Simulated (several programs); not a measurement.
What each method gives for AsBi (puckered monolayer)

AsBi (puckered monolayer), relaxed with r2SCAN in the unnamed code, was computed with several methods. The sheet's in-plane cell has a = 4.733 Å, b = 4.141 Å (γ = 90.0°), and its outermost atoms lie 2.95 Å apart along the normal. Around As lie 1 As at 2.43 Å and 2 Bi at 2.79 Å; around Bi lie 2 As at 2.79 Å and 1 Bi at 3.03 Å. (Calculated; spin-unpolarised; the phase may be known or hypothetical.)

```cif
data_structure
_symmetry_space_group_name_H-M 'P 1'
_symmetry_Int_Tables_number 1
_cell_length_a 4.7325
_cell_length_b 4.1406
_cell_length_c 28.7880
_cell_angle_alpha 90.000
_cell_angle_beta 90.000
_cell_angle_gamma 90.000
_cell_volume 564.12
loop_
_atom_site_label
_atom_site_type_symbol
_atom_site_fract_x
_atom_site_fract_y
_atom_site_fract_z
_atom_site_occupancy
As1 As 0.03269 0.00000 0.37177 1
Bi1 Bi 0.42425 0.50000 0.38118 1
Bi2 Bi 0.57575 0.50000 0.27882 1
As2 As 0.96731 0.00000 0.28822 1
```
Periodic in the plane only; c spans the vacuum.

Gaps and times are for a single point on this cell. Times are rough, from shared hosts (Arm Neoverse V1), and each method has its own mesh and cell size. PM6 (MOPAC), PM7 (MOPAC), GFN1-xTB (tblite), GFN2-xTB (tblite) treat a cluster of cells at its zone centre, which samples few k points: where these miss a band edge, the gap comes out too large for that reason alone. Gaps from k meshes are read at a limited set of points (mesh, symmetry points, PBE's band edges), so each method's own least gap may be somewhat smaller. xTB and the PM methods were fitted mostly to molecules, and can miss a solid's gap by electronvolts. Minimal bases can be far off for gaps. Times of the plane-wave ladder aren't listed, since it ran on unlike processors and cards. GLLB-SC's gap includes the derivative discontinuity. d marks a direct gap, i an indirect one (no mark: not told apart), a dash a value that wasn't computed or didn't pass its checks.

| method | kind | gap (eV) | atoms computed | processor time |
| --- | --- | --- | --- | --- |
| PM6 (MOPAC) | semi-empirical | 2.81 | cluster | – |
| GFN1-xTB (tblite) | tight binding | 1.20 | cluster | – |
| GFN2-xTB (tblite) | tight binding | 1.27 | cluster | – |
| light PBE (260 eV and a coarse mesh) | light plane-wave | 0.05 d | 4 | 4.8 s |
| PBE/single zeta (GPAW) | small basis | 0.08 d | 4 | – |
| PBE+SOC | semilocal | 0.24 i | 4 | – |
| PM7 (MOPAC) | semi-empirical | 4.47 | cluster | – |
| LDA | semilocal | 0.05 d | 4 | – |
| PBE | semilocal | 0 | 4 | – |
| HSE06 | hybrid | 0.23 d | 4 | – |
| PBE0 | hybrid | 0.43 d | 4 | – |
| r2SCAN | semilocal | 0.16 d | 4 | – |
| HSE06+SOC | hybrid | 0.45 d | 4 | – |
| GLLB-SC (GPAW) | model potential | 0.06 | 4 | – |

Against HSE06 (0.23 eV) and with closed or daggered gaps left aside, the nearest gap at the points sampled is that of PBE+SOC (+0.01 eV) and the farthest that of PM7 (MOPAC) (+4.24 eV). HSE06 is only a yardstick of convenience, and nearness to it can be luck.

With PBE the bands overlap or touch, or nearly. Semilocal functionals can close a real gap, so this doesn't show a metal; small gaps of other methods may in turn close between the points read or with spin-orbit coupling, and the solid may be a semimetal.

Only the rows marked +SOC include spin-orbit coupling.
